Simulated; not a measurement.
This trial cell of B₃As₄ was written down by chemical analogy (P6_3/m, No. 176). Its size is a guess.

```cif
data_structure
_symmetry_space_group_name_H-M 'P6_3/m'
_symmetry_Int_Tables_number 176
_cell_length_a 8.8500
_cell_length_b 8.8500
_cell_length_c 3.3300
_cell_angle_alpha 90.000
_cell_angle_beta 90.000
_cell_angle_gamma 120.000
_cell_volume 225.87
loop_
_atom_site_label
_atom_site_type_symbol
_atom_site_symmetry_multiplicity
_atom_site_Wyckoff_symbol
_atom_site_fract_x
_atom_site_fract_y
_atom_site_fract_z
_atom_site_occupancy
B1 B 6 h 0.82560 0.23110 0.75000 1
As1 As 6 h 0.96860 0.29850 0.25000 1
As2 As 2 c 0.66667 0.33333 0.75000 1
```

All numbers below come from DFT PBE, scalar-relativistic, plane waves, PAW. Cutoff 420 eV, Gaussian smearing, Γ-centred meshes. Cell and atoms relax first on a coarse mesh, the cell is then made exact in the group found at 0.06 to 0.08 Å, and last on a converged mesh; the steps can't lower the symmetry of their start. No spin polarisation.

A guess keeps its type if space group and coordination stay and the shape of the cell changes little (axis ratios within about 15 %, angles within 6°); the volume may change.

**Question.** Does it keep its structure type, or change into something else?

**Answer.** It keeps its type. The symmetry stays P6_3/m (No. 176). The volume per atom grows by 5.3 %, from 16.1 to 17.0 Å³. The shortest distance goes from 1.99 Å (B–As) to 2.05 Å (B–As). The ratio c/a of the conventional cell changes by a factor of 0.98. Counting neighbours within 15 % of an atom's shortest distance, the start has As 3, B 4 and the end As 3, B 4.

The zero of energy is the elements' standard structures at the same level; no fitted shifts are applied.

**Question.** At what energy does it end?

**Answer.** +0.34 eV/atom. The separate elements lie lower, so it is unstable against them.

The last run used a 6×6×10 mesh (in the run's order of axes) for its 14-atom cell and Gaussian smearing of 0.10 eV. The reference form of As is held partly by dispersion forces, which this level lacks. Symmetry constrained the relaxation, so the result can be a saddle point. Another cell of the same search, in P-43m, lies 118 meV/atom lower, so this cell isn't the stable form at this level.

Timing: 3 of the runs behind this (PBE cell relaxation; inputs of 7 to 14 atoms) took 41 s to 8.2 min of wall time each, on one thread of Arm Neoverse V1. Launch command: `dft run input.yaml --threads 1 --pin off --max-ram 2560MiB --backend cpu --events-out ev --progress --plain --runs-dir out`. The hosts were shared with other jobs. The program was a development build.
